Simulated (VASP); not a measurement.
**From an unnamed-code input to VASP: InAs (distorted zincblende)**

Unnamed-code input

```yaml
crystal:
  lattice:
    - [0.0616, 3.1103, 3.0362]
    - [3.1774, 0.0242, 3.0735]
    - [3.1688, 3.1391, 0.0328]
  atoms:
    - { symbol: In, position: [0.9992, 0.027, 0.9747] }
    - { symbol: As, position: [0.2544, 0.2145, 0.2572] }
kpoints:
  mp_grid: { grid: [6, 6, 6] }
hamiltonian:
  xc: pbe
scf:
  occupations: { method: fermi_dirac, width: 0.02 }
  n_extra_bands: 4
output:
  forces: true
  stress: true
  eigenvalues: true
```

Question: Which VASP files do the same job?

Answer: 

INCAR

```
LASPH = .TRUE.
ENCUT = 520
IBRION = -1
LWAVE = .FALSE.
PREC = Accurate
NELM = 120
ISMEAR = -1
NBANDS = 16
SIGMA = 0.02
NSW = 0
GGA = PE
LREAL = .FALSE.
LCHARG = .FALSE.
EDIFF = 1E-7
ISIF = 2
```

KPOINTS

```
KPOINTS created by Atomic Simulation Environment
0
Gamma
6 6 6
0 0 0
```

POSCAR

```
In As
 1.0000000000000000
     0.0616000000000000    3.1103000000000001    3.0362000000000000
     3.1774000000000000    0.0242000000000000    3.0735000000000001
     3.1688000000000001    3.1391000000000000    0.0328000000000000
 In  As
   1   1
Cartesian
  3.2359698800000003  6.1681459300000006  3.1487257000000000
  1.5122386999999999  1.6038277400000001  1.4401111900000001
```

VASP ran with the recommended PBE PAW datasets (18 valence electrons in the cell). Other inputs would serve too.

```
                                           unnamed       VASP
gap between bands v and c on the k mesh    0.26 eV    0.25 eV
         least direct gap on the k mesh    0.43 eV    0.43 eV
                               pressure    0.6 GPa    0.6 GPa
                          largest force  1.09 eV/Å  1.09 eV/Å
```

Each program uses its own PAW datasets. VASP's cell holds 18 valence electrons and the unnamed code's 28. The unnamed code's stress includes a Pulay correction; VASP's doesn't.

Timing: the PBE single point behind this (2 atoms in its input) took 86 s of wall time on one MPI rank of Intel Xeon Platinum 8488C. Launch command: `mpirun -np 1 vasp_std`. The host was shared with other jobs.
